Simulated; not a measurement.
**ThOs2: input and output**

input.yaml

```yaml
crystal:
  lattice:
    - [0.0, 3.919973, 3.919973]
    - [3.919973, 0.0, 3.919973]
    - [3.919973, 3.919973, 0.0]
  atoms:
    - { symbol: Os, position: [0.625, 0.625, 0.625] }
    - { symbol: Os, position: [0.125, 0.625, 0.625] }
    - { symbol: Os, position: [0.625, 0.625, 0.125] }
    - { symbol: Os, position: [0.625, 0.125, 0.625] }
    - { symbol: Th, position: [0.0, 0.0, 0.0] }
    - { symbol: Th, position: [0.25, 0.25, 0.25] }
  symmetry: { tolerance: 0.0003 }
kpoints:
  mp_grid: { grid: [8, 8, 8], shift: [0, 0, 0] }
  band_path:
    path:
      - [0.0, 0.0, 0.0]
      - [0.5, 0.0, 0.5]
      - [0.625, 0.25, 0.625]
      - [0.375, 0.375, 0.75]
      - [0.0, 0.0, 0.0]
      - [0.5, 0.5, 0.5]
      - [0.5, 0.25, 0.75]
      - [0.5, 0.0, 0.5]
    npoints: 8
magnetization:
  noncollinear: true
  spin_orbit: true
scf:
  occupations: { method: gaussian, width: 0.2373 }
  lower_state_search: "off"
  max_iter: 200
hamiltonian:
  pseudopotentials: { kind: paw_fr }
  xc: pbe
basis:
  ecutwfc: 420
  fft_grid_basis: typed
output:
  forces: true
  stress: true
  eigenvalues: true
  bader: true
  populations: true
  elf: true
  write_potential: true
  volumetric_format: npy
  dos:
    e_range: [-12, 8]
    de: 0.05
    projected: { site_lists: { Os: [Os], Th: [Th] } }
    method: { smearing: { sigma: 0.1, scheme: gaussian } }
checkpoint:
  read: saved_state
```

The run starts from an earlier solution of this cell. The state carries no moments; the state need not be the lowest.

Excerpt of what it printed:

```
Pseudopotentials: kind: paw_fr
Pseudopotential: Os, paw_fr, valence charge 16, recommended cutoff 420 eV (normal), Os.paw#standard-fr
Pseudopotential: Th, paw_fr, valence charge 12, recommended cutoff 420 eV (normal), Th.paw#standard-fr
Functional definition: PBE
  exchange = pbe_x(kappa = kappa, mu = beta*pi^2/3)
  correlation = pbe_c(beta = beta)
Crystal: 6 atoms, lattice volume = 120.470 Å³
Basis set: ecut = 420 eV, 2397 PW (Γ), exchange–correlation on 80×80×80 points (8 copies of the dense FFT grid, shifted against one another)
Bands: 106, of which v1, the nominal top of the filled ones, is band 88 counted from 1 (87 counted from 0)
Symmetry: 48 space group operations + 48 with time reversal
Magnetic group: BNS 227.129 (UNI 1631), of the structure as read, at distance tolerance 1.5e-3 Å
k-points: 29 of 512
Initial density: read from a saved state, or passed on in memory by an earlier SCF of this step, an earlier step, the calling program or the single point that the run made first
Functional: x = pbe(κ = 0.804, μ = 0.2195), c = pbe(β = 0.0667)
SCF iter   1: F=—  Δρ=2.65e-3  dr2=7.72e-3  dr2_m=0.00e0 (ungated)  |M|=0.00e0 ∫|m|=0.00e0 μB
SCF iter   2: F=—  Δρ=1.70e-3  dr2=1.40e-3  dr2_m=0.00e0 (ungated)  |M|=0.00e0 ∫|m|=0.00e0 μB
SCF iter   3: F=—  Δρ=7.58e-4  dr2=1.44e-4  dr2_m=0.00e0 (ungated)  |M|=0.00e0 ∫|m|=0.00e0 μB
SCF iter   4: F=—  Δρ=8.94e-5  dr2=6.60e-6  dr2_m=0.00e0 (ungated)  |M|=0.00e0 ∫|m|=0.00e0 μB
SCF iter   5: F=—  Δρ=2.21e-5  dr2=1.13e-6  dr2_m=0.00e0 (ungated)  |M|=0.00e0 ∫|m|=0.00e0 μB
SCF iter   6: F=-72270.8590 eV  Δρ=3.60e-6  dr2=2.68e-8  dr2_m=0.00e0 (ungated)  |M|=0.00e0 ∫|m|=0.00e0 μB
Magnetization: |M| = 0.0000 μB,  M = (+0.0000, +0.0000, +0.0000) μB
Absolute magnetization: 0.0000 μB (∫|m|)
  site 0: m = (+0.0000, +0.0000, +0.0000) μB, |m| = 0.0000 μB  (R = 1.14 Å)
  site 1: m = (+0.0000, +0.0000, +0.0000) μB, |m| = 0.0000 μB  (R = 1.14 Å)
  site 2: m = (+0.0000, +0.0000, +0.0000) μB, |m| = 0.0000 μB  (R = 1.14 Å)
  site 3: m = (+0.0000, +0.0000, +0.0000) μB, |m| = 0.0000 μB  (R = 1.14 Å)
  site 4: m = (+0.0000, +0.0000, +0.0000) μB, |m| = 0.0000 μB  (R = 1.34 Å)
  site 5: m = (+0.0000, +0.0000, +0.0000) μB, |m| = 0.0000 μB  (R = 1.34 Å)
Free energy (F): -72270.8590 eV
Harris-Foulkes:  -72270.8590 eV  (|F-HF|=1.94e-8)
Internal energy: -72270.7094 eV  (E = F + TS)
E sigma→0 (E₀):  -72270.7842 eV
Entropy (-TS):   -0.1496 eV (-24.938 meV/atom)
Fermi energy:    20.0479 eV
--- Stress (GPa, compression-positive) ---
       -7.9341       0.0000       0.0000
        0.0000      -7.9341       0.0000
        0.0000       0.0000      -7.9341
  P = ⅓ Tr σ = -7.9341 GPa (-79.341 kbar)
--- Bader charges: 6 sites ---
  site symbol  charge [e]  shift [e]  m_x [muB]  m_y [muB]  m_z [muB]
     0     Os     -0.7821     0.0000     0.0000     0.0000     0.0000
     1     Os     -0.7821     0.0000     0.0000     0.0000     0.0000
     2     Os     -0.7821     0.0000     0.0000     0.0000     0.0000
     3     Os     -0.7821     0.0000     0.0000     0.0000     0.0000
     4     Th      1.5641     0.0000     0.0000     0.0000     0.0000
     5     Th      1.5642     0.0000     0.0000     0.0000     0.0000
```

Origin: a known structure type with other elements, at an estimated volume, so it need not be a known compound. Caveats: wide smearing.

The run behind this (6 atoms in its input) needed 2.7 min (wall time) on 2 threads (processor not recorded). The program was a development build.
